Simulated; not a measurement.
# SnP: a single-point run

Wanted: a converged single-point run for SnP, and a check of what comes out. The structure is shown as the input types it.

Method: DFT, PBEsol, all-electron LAPW, scalar-relativistic.

## 1. Starting point

It takes space group I4mm (No. 107, tetragonal). Conventional cell: a = 3.831 Å, b = 3.831 Å, c = 5.963 Å, α = 90.00°, β = 90.00°, γ = 90.00°. Sn (site symmetry 4mm) has 5 P at 2.55 to 2.74 Å as nearest neighbours. P (site symmetry 4mm) is surrounded by 5 Sn at 2.55 to 2.74 Å.

Structure file:

```
Sn P
1.0
    -1.91550    1.91550    2.98150
     1.91550   -1.91550    2.98150
     1.91550    1.91550   -2.98150
Sn P
1 1
Direct
  0.00000 0.00000 0.00000
  0.42800 0.42800 0.00000
```

## 2. Input and run

File input.yaml:

```yaml
crystal:
  lattice:
    - [-1.9155, 1.9155, 2.9815]
    - [1.9155, -1.9155, 2.9815]
    - [1.9155, 1.9155, -2.9815]
  atoms:
    - { symbol: Sn, position: [0.0, 0.0, 0.0] }
    - { symbol: P, position: [0.428, 0.428, 0.0] }
kpoints:
  mp_grid: { grid: [13, 13, 13] }
  band_path:
    path:
      - [0.0, 0.0, 0.0]
      - [0.0, 0.0, 0.5]
      - [0.25, 0.25, 0.25]
      - [0.0, 0.5, 0.0]
      - [0.0, 0.0, 0.0]
      - [0.5, 0.5, -0.5]
      - [0.3531893066, 0.6468106934, -0.3531893066]
      - [-0.3531893066, 0.3531893066, 0.3531893066]
      - [0.0, 0.0, 0.0]
    npoints: 5
scf:
  occupations: { method: fermi_dirac, width: 0.05 }
  max_iter: 80
hamiltonian:
  xc: pbesol
  pseudopotentials: { kind: all_electron, lapw: { basis_error: 0.0005 } }
output:
  forces: true
  stress: true
  eigenvalues: true
basis:
  ENCUT: 60
```

Command:

```bash
$ dft run input.yaml --threads 1 --pin off --max-ram 2048MiB --backend cpu --events-out ev --progress --plain --runs-dir out
```

Q: Will this input give a usable result? If not, why, and what should change?

The program refused the input before any cycle. Its message: «line 34 column 3: unknown field `ENCUT`, expected one of ecutwfc, ecutrho_ratio, smooth_cutoff_half_width, xc_grid, low_memory, ...»

The suspect setting: basis.ENCUT is 60. The input holds a keyword that this program doesn't have at that place; such names come from other codes or other sections.

The cure: delete basis.ENCUT.

Run time: the run behind this (2 atoms in its input) lasted 0.01 s of wall time on one thread of Arm Neoverse V1. The host was shared, so the time is rough. The program was a development build.
